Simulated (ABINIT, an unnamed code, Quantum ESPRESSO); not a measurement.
# TiO: 3 runs at one level of theory

```
Ti O
1.0
     0.00000    2.46929    2.46929
     2.46929    0.00000    2.46929
     2.46929    2.46929    0.00000
Ti O
1 1
Direct
  0.00301 0.99962 0.00178
  0.24107 0.24027 0.26952
```

The cell comes from a database or a generator and needn't be the stable form of this composition.

Atoms were shifted at random by some hundredths of an Å from the given cell, which wasn't relaxed again for these runs.

Alike in all runs: task single point; functional PBE; k mesh 9 × 9 × 9; occupations fermi-dirac, width 0.05 eV; no spin polarisation; no spin-orbit coupling. Pressure is positive in compression and, in plane waves, holds the error of the finite cutoff, which the unnamed code's Pulay term estimates and takes out.

```json
{"program and potentials": "unnamed code, unnamed-code PAW (earlier soft set)", "plane-wave cutoff (eV)": "420", "notes": "Pulay term of +0.27 GPa included", "pressure (GPa)": "-21.36", "largest force (eV/Å)": "0.117", "energy over the undisturbed cell (meV/atom)": "-2.31"}
{"program and potentials": "Quantum ESPRESSO, SSSP 1.3 efficiency PBE", "plane-wave cutoff (eV)": "748", "notes": "-", "pressure (GPa)": "-21.48", "largest force (eV/Å)": "0.115", "energy over the undisturbed cell (meV/atom)": "-2.27"}
{"program and potentials": "ABINIT, JTH PAW PBE v2.0", "plane-wave cutoff (eV)": "626", "notes": "-", "pressure (GPa)": "-21.36", "largest force (eV/Å)": "0.114", "energy over the undisturbed cell (meV/atom)": "-2.18"}
```

Force on atom 2 (O), eV/Å:

```json
{"program and potentials": "unnamed code, unnamed-code PAW (earlier soft set)", "x": "0.030", "y": "0.009", "z": "-0.113"}
{"program and potentials": "Quantum ESPRESSO, SSSP 1.3 efficiency PBE", "x": "0.030", "y": "0.008", "z": "-0.111"}
{"program and potentials": "ABINIT, JTH PAW PBE v2.0", "x": "0.028", "y": "0.007", "z": "-0.110"}
```

The pressure spans -21.48 (Quantum ESPRESSO, SSSP 1.3 efficiency PBE) to -21.36 GPa (ABINIT, JTH PAW PBE v2.0). The cell lies far from this level's equilibrium.

The functional is the same throughout but for its coding, so the spread measures potentials, basis and numerics; runs on potential files found faulty are left out.

Wall time of the runs with 2 atoms in the input: PBE single point in the unnamed code, 18 s on one thread of Intel Xeon at 2.3 GHz. Each time covers all that its run computed. The hosts were shared, and the unnamed code was a development build. Quantum ESPRESSO was version 7.5.
